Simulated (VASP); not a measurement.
# TlI in VASP: how settings move the PBE single point

The PBE single point of TlI built on the CsCl prototype, under +0.5 % strain along z alone is repeated with altered inputs. Which of them can be trusted?

Program: VASP 6.6.1. PAW datasets, plane waves. No spin polarisation and no zero-point or thermal motion.

### 1 The structure to begin with

The cell comes from an earlier relaxation with r2SCAN in another program, then strained, with the atoms relaxed again.

The symmetry is P4/mmm (No. 123, tetragonal); conventional cell a = 4.244 Å, c = 4.265 Å, 38.41 Å³ an atom. Around Tl lie 8 I at 3.68 Å; around I lie 8 Tl at 3.68 Å.

As a file:

```
CELL_PARAMETERS angstrom
4.24414 0.00000 0.00000
0.00000 4.24414 0.00000
0.00000 0.00000 4.26494
ATOMIC_POSITIONS crystal
Tl 0.00000 0.00000 0.00000
I 0.50000 0.50000 0.50000
```

### 2 The reference run

The input, INCAR:

```
ENCUT = 520.000000
SIGMA = 0.020000
EDIFF = 1.00e-07
GGA = PE
PREC = Accurate
IBRION = -1
ISIF = 2
ISMEAR = -1
NBANDS = 17
NELM = 120
NSW = 0
LASPH = .TRUE.
LCHARG = .FALSE.
LWAVE = .FALSE.
LREAL = .FALSE.
```

The input, KPOINTS:

```
KPOINTS created by Atomic Simulation Environment
0
Gamma
6 6 6
0 0 0
```

The input, POSCAR:

```
Tl I
 1.0000000000000000
     4.2441406491000002    0.0000000000000000    0.0000000000000000
     0.0000000000000000    4.2441406491000002    0.0000000000000000
     0.0000000000000000    0.0000000000000000    4.2649369383000000
 Tl  I
   1   1
Cartesian
  0.0000000000000000  0.0000000000000000  0.0000000000000000
  2.1220703245499997  2.1220703245499997  2.1324684691500000
```

A file KPOINTS_OPT adds named points for the levels; it doesn't enter the self-consistent loop.

Potentials: the recommended PBE PAW datasets, 20 valence electrons.

On the command line:

```sh
mpirun -np 1 vasp_std
```

The closing lines of the self-consistent loop in OSZICAR:

```text
DAV:  11    -0.500466923059E+01   -0.25937E-04   -0.37337E-05  1574   0.406E-02    0.124E-02
DAV:  12    -0.500466888895E+01    0.34164E-06   -0.23174E-06  1625   0.742E-03    0.528E-03
DAV:  13    -0.500466885813E+01    0.30811E-07   -0.36499E-07  1592   0.290E-03
   1 F= -.50046689E+01 E0= -.50046689E+01  d E =-.265266E-11
```

Run time: 33 s. Hardware: 1 MPI rank of Intel Xeon Platinum 8488C, shared host; peak memory 0.22 GiB.

Values of the reference: energy (σ→0) -5.0047 eV, pressure 0.40 GPa, gap on the mesh 1.74 eV.

### 3 Altered input 1

The input, INCAR:

```
ENCUT = 520.000000
EDIFF = 1.00e-07
PREC = Accurate
IBRION = -1
ISIF = 2
NBANDS = 17
NSW = 0
LASPH = .TRUE.
LCHARG = .FALSE.
LWAVE = .FALSE.
LREAL = .FALSE.
ISMEAR = 1
SIGMA = 0.01
GGA = PE
NELM = 67
```

KPOINTS is that of step 2.

POSCAR is that of step 2.

On the command line:

```sh
mpirun -np 1 vasp_std
```

Printed to the terminal (iteration lines stand in OSZICAR):

```text
POSCAR found type information on POSCAR TlI
 POSCAR found :  2 types and       2 ions
 LDA part: xc-table for (Slater+PW92), standard interpolation
 POSCAR, INCAR and KPOINTS ok, starting setup
 FFT: planning ... GRIDC
 FFT: planning ... GRID_SOFT
 FFT: planning ... GRID
 WAVECAR not read
 entering main loop
```

OSZICAR:

```text
N       E                     dE             d eps       ncg     rms          rms(c)
DAV:   1     0.922353919171E+02    0.92235E+02   -0.93016E+03  1376   0.996E+02
DAV:   2    -0.195722062834E+01   -0.94193E+02   -0.91313E+02  1690   0.209E+02
DAV:   3    -0.513548514117E+01   -0.31783E+01   -0.31691E+01  1584   0.336E+01
DAV:   4    -0.517728828953E+01   -0.41803E-01   -0.41799E-01  1949   0.401E+00
DAV:   5    -0.517757673980E+01   -0.28845E-03   -0.28845E-03  1710   0.270E-01    0.233E+00
DAV:   6    -0.502564085561E+01    0.15194E+00   -0.20766E-01  1447   0.216E+00    0.152E+00
DAV:   7    -0.500342970096E+01    0.22211E-01   -0.11381E-01  1476   0.145E+00    0.819E-01
DAV:   8    -0.500481954991E+01   -0.13898E-02   -0.14493E-02  1536   0.761E-01    0.149E-01
DAV:   9    -0.500454667905E+01    0.27287E-03   -0.13029E-03  1529   0.232E-01    0.480E-02
DAV:  10    -0.500462182047E+01   -0.75141E-04   -0.15568E-04  1666   0.603E-02    0.221E-02
DAV:  11    -0.500464775708E+01   -0.25937E-04   -0.37337E-05  1574   0.406E-02    0.124E-02
DAV:  12    -0.500464741523E+01    0.34185E-06   -0.23174E-06  1625   0.742E-03    0.528E-03
DAV:  13    -0.500464738457E+01    0.30663E-07   -0.36499E-07  1592   0.290E-03
   1 F= -.50046474E+01 E0= -.50046545E+01  d E =0.214737E-04
```

OUTCAR, selected sections:

```text
k-points           NKPTS =     40   k-points in BZ     NKDIM =     40   number of bands    NBANDS=     17

   NELECT =      20.0000    total number of electrons

   dimension x,y,z NGX =    32 NGY =   32 NGZ =   32
   dimension x,y,z NGXF=    64 NGYF=   64 NGZF=   64

  energy-cutoff  :      520.00
  volume of cell :       76.82
      direct lattice vectors                 reciprocal lattice vectors
     4.244140649  0.000000000  0.000000000     0.235618959  0.000000000  0.000000000
     0.000000000  4.244140649  0.000000000     0.000000000  0.235618959  0.000000000
     0.000000000  0.000000000  4.264936938     0.000000000  0.000000000  0.234470055

 k-points in reciprocal lattice and weights: KPOINTS created by Atomic Simulation Env
   0.00000000  0.00000000  0.00000000       0.005
   0.16666667  0.00000000  0.00000000       0.019
   0.33333333  0.00000000  0.00000000       0.019
   0.50000000  0.00000000  0.00000000       0.009
   0.16666667  0.16666667  0.00000000       0.019
   0.33333333  0.16666667  0.00000000       0.037
   0.50000000  0.16666667  0.00000000       0.019
   0.33333333  0.33333333  0.00000000       0.019
[... 32 more k-points ...]

 E-fermi :   3.0274

 k-point     1 :       0.0000    0.0000    0.0000
  band No.  band energies     occupation
      1      -8.5789      2.00000
      2      -7.2583      2.00000
      3      -7.2549      2.00000
      4      -7.1611      2.00000
      5      -7.1607      2.00000
      6      -7.1607      2.00000
      7      -1.4417      2.00000
      8       2.0987      2.00000
      9       2.1398      2.00000
     10       2.1398      2.00000
     11       8.8565      0.00000
     12       8.8856      0.00000
     13       9.3262      0.00000
     14       9.3567      0.00000
     15       9.3567      0.00000
     16      12.7330      0.00000
     17      14.5355      0.00000

 k-point     2 :       0.1667    0.0000    0.0000
  band No.  band energies     occupation
      1      -8.5054      2.00000
      2      -7.2545      2.00000
      3      -7.2380      2.00000
      4      -7.1695      2.00000
      5      -7.1693      2.00000
      6      -7.1600      2.00000
      7      -1.6763      2.00000
      8       2.1805      2.00000
      9       2.2241      2.00000
     10       2.2636      2.00000
     11       7.6943      0.00000
     12       8.9010      0.00000
     13       8.9436      0.00000
     14       9.0241      0.00000
     15      10.1904      0.00000
     16      13.9594      0.00000
     17      14.2831      0.00000

[... the tables of k-points 3 to 40 left out ...]

  Total        0.2116873      0.2116873      0.1571025      0.0000000      0.0000000     -0.0000000
  in kB        4.4148215      4.4148215      3.2764345      0.0000000      0.0000000     -0.0000000
  external PRESSURE =       4.0353591 kB  Pullay stress =       0.0000000 kB

 POSITION                                       TOTAL-FORCE (eV/Angst)
 -----------------------------------------------------------------------------------
      0.00000      0.00000      0.00000         0.000000      0.000000      0.000000
      2.12207      2.12207      2.13247         0.000000      0.000000      0.000000
 -----------------------------------------------------------------------------------
    total drift:                                0.000000      0.000000     -0.000000

  FREE ENERGIE OF THE ION-ELECTRON SYSTEM (eV)
  ---------------------------------------------------
  free  energy   TOTEN  =        -5.0046473846 eV

  energy  without entropy=       -5.0046688583  energy(sigma->0) =       -5.00465454
```

Wall time 34 s (1 MPI rank of Intel Xeon Platinum 8488C, shared host); peak memory 0.2 GiB.

Changed: ISMEAR = 1, SIGMA = 0.01, NELM = 67. The run ends normally. Against the reference the energy moves by less than 0.1 meV/atom.

### 4 Altered input 2

INCAR, as its differences from that of step 2:

```diff
@@ -8,3 +8,2 @@
 ISMEAR = -1
-NBANDS = 17
 NELM = 120
@@ -15 +14,2 @@
 LREAL = .FALSE.
+NBANDS = 50
```

KPOINTS is that of step 2.

POSCAR is that of step 2.

On the command line:

```sh
mpirun -np 1 vasp_std
```

Printed to the terminal (iteration lines stand in OSZICAR):

```text
POSCAR found type information on POSCAR TlI
 POSCAR found :  2 types and       2 ions
 LDA part: xc-table for (Slater+PW92), standard interpolation
 POSCAR, INCAR and KPOINTS ok, starting setup
 FFT: planning ... GRIDC
 FFT: planning ... GRID_SOFT
 FFT: planning ... GRID
 WAVECAR not read
 entering main loop
```

OSZICAR:

```text
N       E                     dE             d eps       ncg     rms          rms(c)
DAV:   1     0.137539043291E+03    0.13754E+03   -0.72432E+03  4016   0.336E+02
DAV:   2     0.157576474153E+01   -0.13596E+03   -0.12568E+03  4748   0.123E+02
DAV:   3    -0.512409608056E+01   -0.66999E+01   -0.66260E+01  4984   0.231E+01
DAV:   4    -0.517672451381E+01   -0.52628E-01   -0.52609E-01  4688   0.208E+00
DAV:   5    -0.517756941556E+01   -0.84490E-03   -0.84486E-03  4838   0.261E-01    0.233E+00
DAV:   6    -0.502658881047E+01    0.15098E+00   -0.11040E-01  4982   0.736E-01    0.159E+00
DAV:   7    -0.500363023799E+01    0.22959E-01   -0.51911E-02  4978   0.463E-01    0.721E-01
DAV:   8    -0.500449157293E+01   -0.86133E-03   -0.54801E-03  4590   0.195E-01    0.118E-01
DAV:   9    -0.500461347464E+01   -0.12190E-03   -0.26039E-04  4968   0.409E-02    0.690E-02
DAV:  10    -0.500466818925E+01   -0.54715E-04   -0.48323E-05  4848   0.204E-02    0.244E-02
DAV:  11    -0.500466914138E+01   -0.95213E-06   -0.16764E-05  4734   0.118E-02    0.101E-02
DAV:  12    -0.500466906114E+01    0.80240E-07   -0.25186E-06  4630   0.382E-03    0.287E-03
DAV:  13    -0.500466894061E+01    0.12052E-06   -0.26262E-07  4664   0.108E-03    0.813E-04
DAV:  14    -0.500466885986E+01    0.80757E-07   -0.20345E-08  4230   0.383E-04
   1 F= -.50046689E+01 E0= -.50046689E+01  d E =-.336631E-11
```

OUTCAR, selected sections:

```text
k-points           NKPTS =     40   k-points in BZ     NKDIM =     40   number of bands    NBANDS=     50

   NELECT =      20.0000    total number of electrons

   dimension x,y,z NGX =    32 NGY =   32 NGZ =   32
   dimension x,y,z NGXF=    64 NGYF=   64 NGZF=   64

  energy-cutoff  :      520.00
  volume of cell :       76.82
      direct lattice vectors                 reciprocal lattice vectors
     4.244140649  0.000000000  0.000000000     0.235618959  0.000000000  0.000000000
     0.000000000  4.244140649  0.000000000     0.000000000  0.235618959  0.000000000
     0.000000000  0.000000000  4.264936938     0.000000000  0.000000000  0.234470055

 k-points in reciprocal lattice and weights: KPOINTS created by Atomic Simulation Env
   0.00000000  0.00000000  0.00000000       0.005
   0.16666667  0.00000000  0.00000000       0.019
   0.33333333  0.00000000  0.00000000       0.019
   0.50000000  0.00000000  0.00000000       0.009
   0.16666667  0.16666667  0.00000000       0.019
   0.33333333  0.16666667  0.00000000       0.037
   0.50000000  0.16666667  0.00000000       0.019
   0.33333333  0.33333333  0.00000000       0.019
[... 32 more k-points ...]

 E-fermi :   3.4807

 k-point     1 :       0.0000    0.0000    0.0000
  band No.  band energies     occupation
      1      -8.5789      2.00000
      2      -7.2584      2.00000
      3      -7.2551      2.00000
      4      -7.1612      2.00000
      5      -7.1609      2.00000
      6      -7.1609      2.00000
      7      -1.4418      2.00000
      8       2.0987      2.00000
      9       2.1398      2.00000
     10       2.1398      2.00000
     11       8.8565      0.00000
     12       8.8856      0.00000
     13       9.3262      0.00000
     14       9.3566      0.00000
     15       9.3566      0.00000
     16      12.7330      0.00000
     17      14.5346      0.00000
     18      14.5346      0.00000
     19      14.5923      0.00000
     20      16.0122      0.00000
     21      16.0612      0.00000
     22      16.0612      0.00000
     23      16.9181      0.00000
     24      16.9883      0.00000
     25      20.6611      0.00000
     26      21.2345      0.00000
     27      21.2389      0.00000
     28      21.2389      0.00000
     29      23.6929      0.00000
     30      23.6929      0.00000
     31      23.6993      0.00000
     32      25.7603      0.00000
     33      27.5399      0.00000
     34      27.7601      0.00000
     35      27.7601      0.00000
     36      28.5428      0.00000
     37      28.6944      0.00000
     38      31.0845      0.00000
     39      31.0845      0.00000
     40      31.0931      0.00000
     41      32.9460      0.00000
     42      33.8343      0.00000
     43      33.9398      0.00000
     44      33.9398      0.00000
     45      34.3179      0.00000
     46      35.4410      0.00000
     47      35.4410      0.00000
     48      35.5794      0.00000
     49      38.1173      0.00000
     50      38.1223      0.00000

[... the tables of k-points 2 to 40 left out ...]

  Total        0.2138591      0.2138591      0.1592770      0.0000000      0.0000000      0.0000000
  in kB        4.4601162      4.4601162      3.3217850      0.0000000      0.0000000      0.0000000
  external PRESSURE =       4.0806725 kB  Pullay stress =       0.0000000 kB

 POSITION                                       TOTAL-FORCE (eV/Angst)
 -----------------------------------------------------------------------------------
      0.00000      0.00000      0.00000         0.000000      0.000000      0.000000
      2.12207      2.12207      2.13247         0.000000      0.000000      0.000000
 -----------------------------------------------------------------------------------
    total drift:                                0.000000      0.000000     -0.000000

  FREE ENERGIE OF THE ION-ELECTRON SYSTEM (eV)
  ---------------------------------------------------
  free  energy   TOTEN  =        -5.0046688599 eV

  energy  without entropy=       -5.0046688599  energy(sigma->0) =       -5.00466886
```

Wall time 2.1 min (1 MPI rank of Intel Xeon Platinum 8488C, shared host); peak memory 0.25 GiB.

Changed: NBANDS = 50. The run ends normally. Against the reference the energy moves by less than 0.1 meV/atom.

### 5 Altered input 3

INCAR, as its differences from that of step 2:

```diff
@@ -8,4 +8,2 @@
 ISMEAR = -1
-NBANDS = 17
-NELM = 120
 NSW = 0
@@ -15 +13,5 @@
 LREAL = .FALSE.
+ISYM = -1
+ALGO = VeryFast
+NBANDS = 22
+NELM = 66
```

The input, KPOINTS:

```
KPOINTS created by Atomic Simulation Environment
0
Gamma
4 4 4
0 0 0
```

POSCAR is that of step 2.

On the command line:

```sh
mpirun -np 1 vasp_std
```

Printed to the terminal (iteration lines stand in OSZICAR):

```text
POSCAR found type information on POSCAR TlI
 POSCAR found :  2 types and       2 ions
 LDA part: xc-table for (Slater+PW92), standard interpolation
 POSCAR, INCAR and KPOINTS ok, starting setup
 FFT: planning ... GRIDC
 FFT: planning ... GRID_SOFT
 FFT: planning ... GRID
 WAVECAR not read
 entering main loop
```

OSZICAR:

```text
N       E                     dE             d eps       ncg     rms          rms(c)
RMM:   1     0.190633022647E+03    0.19063E+03   -0.49414E+03  1408   0.585E+02
RMM:   2     0.227004161797E+02   -0.16793E+03   -0.14230E+03  1408   0.151E+02
RMM:   3    -0.243777237734E+01   -0.25138E+02   -0.20009E+02  1408   0.556E+01
RMM:   4    -0.474336822058E+01   -0.23056E+01   -0.21004E+01  1408   0.213E+01
RMM:   5    -0.508229594556E+01   -0.33893E+00   -0.28561E+00  1408   0.900E+00
RMM:   6    -0.514444533174E+01   -0.62149E-01   -0.58502E-01  1408   0.436E+00
RMM:   7    -0.516017457952E+01   -0.15729E-01   -0.15456E-01  1408   0.232E+00
RMM:   8    -0.516486168145E+01   -0.46871E-02   -0.46342E-02  1408   0.123E+00
RMM:   9    -0.516632354883E+01   -0.14619E-02   -0.14478E-02  3606   0.688E-01
RMM:  10    -0.516704968328E+01   -0.72613E-03   -0.72649E-03  3660   0.414E-01
RMM:  11    -0.516715796071E+01   -0.10828E-03   -0.10535E-03  3635   0.164E-01
RMM:  12    -0.516719405908E+01   -0.36098E-04   -0.36045E-04  3706   0.877E-02    0.231E+00
RMM:  13    -0.501202428051E+01    0.15517E+00   -0.80561E-02  4793   0.905E-01    0.160E+00
RMM:  14    -0.498740903989E+01    0.24615E-01   -0.28650E-02  4595   0.505E-01    0.796E-01
RMM:  15    -0.498796070892E+01   -0.55167E-03   -0.38787E-03  3586   0.380E-01    0.949E-02
RMM:  16    -0.498805202787E+01   -0.91319E-04   -0.38708E-04  3389   0.112E-01    0.613E-02
RMM:  17    -0.498811104851E+01   -0.59021E-04   -0.77384E-05  3427   0.469E-02    0.258E-02
RMM:  18    -0.498811793124E+01   -0.68827E-05   -0.35097E-05  3352   0.344E-02    0.196E-02
RMM:  19    -0.498811727049E+01    0.66074E-06   -0.51808E-06  3475   0.123E-02    0.392E-03
RMM:  20    -0.498811708471E+01    0.18578E-06   -0.89012E-07  3357   0.537E-03    0.174E-03
RMM:  21    -0.498811699728E+01    0.87439E-07   -0.15303E-07  2739   0.206E-03
   1 F= -.49881170E+01 E0= -.49881170E+01  d E =-.414243E-10
```

OUTCAR, selected sections:

```text
k-points           NKPTS =     64   k-points in BZ     NKDIM =     64   number of bands    NBANDS=     22

   NELECT =      20.0000    total number of electrons

   dimension x,y,z NGX =    32 NGY =   32 NGZ =   32
   dimension x,y,z NGXF=    64 NGYF=   64 NGZF=   64

  energy-cutoff  :      520.00
  volume of cell :       76.82
      direct lattice vectors                 reciprocal lattice vectors
     4.244140649  0.000000000  0.000000000     0.235618959  0.000000000  0.000000000
     0.000000000  4.244140649  0.000000000     0.000000000  0.235618959  0.000000000
     0.000000000  0.000000000  4.264936938     0.000000000  0.000000000  0.234470055

 k-points in reciprocal lattice and weights: KPOINTS created by Atomic Simulation Env
   0.00000000  0.00000000  0.00000000       0.016
   0.25000000  0.00000000  0.00000000       0.016
   0.50000000  0.00000000  0.00000000       0.016
  -0.25000000  0.00000000  0.00000000       0.016
   0.00000000  0.25000000  0.00000000       0.016
   0.25000000  0.25000000  0.00000000       0.016
   0.50000000  0.25000000  0.00000000       0.016
  -0.25000000  0.25000000  0.00000000       0.016
[... 56 more k-points ...]

 E-fermi :   3.3301

 k-point     1 :       0.0000    0.0000    0.0000
  band No.  band energies     occupation
      1      -8.5620      2.00000
      2      -7.2671      2.00000
      3      -7.2638      2.00000
      4      -7.1697      2.00000
      5      -7.1694      2.00000
      6      -7.1694      2.00000
      7      -1.4452      2.00000
      8       2.1111      2.00000
      9       2.1523      2.00000
     10       2.1523      2.00000
     11       8.8625      0.00000
     12       8.8918      0.00000
     13       9.3253      0.00000
     14       9.3557      0.00000
     15       9.3557      0.00000
     16      12.7380      0.00000
     17      14.5413      0.00000
     18      14.5413      0.00000
     19      14.5991      0.00000
     20      16.0488      0.00000
     21      16.0650      0.00000
     22      16.9354      0.00000

 k-point     2 :       0.2500    0.0000    0.0000
  band No.  band energies     occupation
      1      -8.4106      2.00000
      2      -7.2620      2.00000
      3      -7.2278      2.00000
      4      -7.1866      2.00000
      5      -7.1865      2.00000
      6      -7.1680      2.00000
      7      -1.9187      2.00000
      8       2.3084      2.00000
      9       2.3725      2.00000
     10       2.4102      2.00000
     11       6.7493      0.00000
     12       8.4875      0.00000
     13       8.5394      0.00000
     14       9.2216      0.00000
     15      11.2301      0.00000
     16      13.3909      0.00000
     17      14.3941      0.00000
     18      14.4177      0.00000
     19      14.6619      0.00000
     20      14.7413      0.00000
     21      18.0777      0.00000
     22      19.3544      0.00000

[... the tables of k-points 3 to 64 left out ...]

  Total        0.2785596      0.2785557      0.2205258     -0.0000026     -0.0000023      0.0000002
  in kB        5.8094710      5.8093897      4.5991537     -0.0000545     -0.0000478      0.0000048
  external PRESSURE =       5.4060048 kB  Pullay stress =       0.0000000 kB

 POSITION                                       TOTAL-FORCE (eV/Angst)
 -----------------------------------------------------------------------------------
      0.00000      0.00000      0.00000        -0.000001     -0.000001      0.000001
      2.12207      2.12207      2.13247         0.000001      0.000001     -0.000001
 -----------------------------------------------------------------------------------
    total drift:                                0.000002      0.000001     -0.000001

  FREE ENERGIE OF THE ION-ELECTRON SYSTEM (eV)
  ---------------------------------------------------
  free  energy   TOTEN  =        -4.9881169973 eV

  energy  without entropy=       -4.9881169972  energy(sigma->0) =       -4.98811700
```

Wall time 1.8 min (1 MPI rank of Intel Xeon Platinum 8488C, shared host); peak memory 0.24 GiB.

Changed: ISYM = -1, ALGO = VeryFast, NBANDS = 22, NELM = 66, mesh 4×4×4. The run ends normally. Against the reference the energy moves by +8.3 meV/atom; the gap on the mesh goes from 1.74 to 1.83 eV. These settings are too coarse to quote the result as the crystal's.

### 6 Side by side

| run | changed | ending | energy change (meV/atom) | pressure (GPa) | gap on the mesh (eV; negative: overlap) | electronic steps | time | usable |
| --- | --- | --- | --- | --- | --- | --- | --- | --- |
| ref. | – | converged | 0 | 0.4 | 1.74 | 13 | 33 s | yes |
| 1 | ISMEAR = 1, SIGMA = 0.01, NELM = 67 | converged | 0.0 | 0.4 | 1.74 | 13 | 34 s | yes |
| 2 | NBANDS = 50 | converged | 0.0 | 0.4 | 1.74 | 14 | 2.1 min | yes |
| 3 | ISYM = -1, ALGO = VeryFast, NBANDS = 22, NELM = 66, mesh 4×4×4 | converged | 8.3 | 0.5 | 1.83 | 21 | 1.8 min | no |

Of 3 altered inputs, 1 ended normally on a faulty or unsound input, 2 gave usable results.
